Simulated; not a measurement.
Computed with DFT PBE, scalar-relativistic, plane waves, PAW. All cells share a 420 eV cutoff and Γ-centred k meshes spaced about 0.3 Å⁻¹ or finer (0.25 for metals, 2π included). No spin polarisation.

A search over trial structures of Sc₂Ta gave this relaxed cell.

```yaml
crystal:
  lattice:
    - [4.82384, -2.74209, 0.00000]
    - [4.82384, 2.74209, 0.00000]
    - [0.00000, 0.00000, 4.90662]
  atoms:
    - { symbol: Sc, position: [0.83071, 0.48787, 0.25000] }
    - { symbol: Sc, position: [0.48787, 0.83071, 0.75000] }
    - { symbol: Sc, position: [0.51213, 0.16929, 0.25000] }
    - { symbol: Sc, position: [0.16929, 0.51213, 0.75000] }
    - { symbol: Ta, position: [0.85908, 0.14092, 0.75000] }
    - { symbol: Ta, position: [0.14092, 0.85908, 0.25000] }
```

Problem. Does it survive phonon and random-displacement tests?

Solution. As far as tested, yes. The phonons on a 2×2×2 q mesh of the computed 6-atom cell show no imaginary mode. (Phonon run: 6×6×6 k mesh, Gaussian smearing of 0.10 eV.) After random moves of the atoms it relaxes back. The optical modes at Γ run from 85 to 238 cm⁻¹, and the highest mode on the mesh lies at 249 cm⁻¹. Sc has 3 Ta at 3.00–3.07 Å, 7 Sc at 3.07–3.25 Å and 2 Ta at 3.29 Å; Ta is surrounded by 2 Ta at 2.90 Å, 6 Sc at 3.00–3.07 Å and 4 Sc at 3.29 Å.

Spin–orbit coupling, which can matter for Ta, is left out. Phonons of metals hang on the k mesh and the smearing.

Wall time of the runs, where recorded: PBE cell relaxation (6 atoms), 2.4 min on one thread; PBE phonon run, 24 min on 3 threads. They ran on Intel Xeon at 2.5 GHz (Skylake/Cascade Lake). Launch command of the longer: `dft run input.yaml --threads 3 --pin off --max-ram 7680MiB --backend cpu --events-out ev --progress --plain --runs-dir out`. Each time covers all that its run computed. The hosts were shared, so the times are rough. The program was a development build.
